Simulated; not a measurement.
# Relaxing SiTePd3

Computed with DFT PBE, scalar-relativistic, plane waves, PAW. Cutoff 420 eV, Γ-centred k mesh, Gaussian smearing, no spin polarisation in the final step.

A relaxed cell is given with its space group left out.

```xyz
5
Lattice="4.9426 0.0000 0.0000 0.0000 4.9426 0.0000 0.0000 0.0000 4.9426" Properties=species:S:1:pos:R:3 pbc="T T T"
Si    0.0000    0.0000    0.0000
Te    2.4713    2.4713    2.4713
Pd    0.0000    2.4713    2.4713
Pd    2.4713    0.0000    2.4713
Pd    2.4713    2.4713    0.0000
```

Formation energies are uncorrected and refer to the elements' standard structures at the same level.

(1) What space group does it have?

(2) What is its formation energy per atom?

(3) Is it a metal?

## Answers

(1) Pm-3m (No. 221). Conventional cell: a = 4.943 Å. Si has 12 Pd at 3.49 Å; Te is coordinated by 6 Pd at 2.47 Å; Pd is coordinated by 2 Te at 2.47 Å.

(2) 0.59 eV/atom.

(3) Yes, bands cross the Fermi level on the 8×8×8 mesh.

The final run used a 8×8×8 mesh on its 5-atom cell and 0.10 eV smearing. The k mesh leaves about 4 meV/atom of noise in metals. Spin–orbit coupling is left out. The cell came from a trial start, so SiTePd3 may not exist in this structure.

Cost: 3 runs of about 1.1 core-minutes in all, on Arm Neoverse V1 (shared hosts).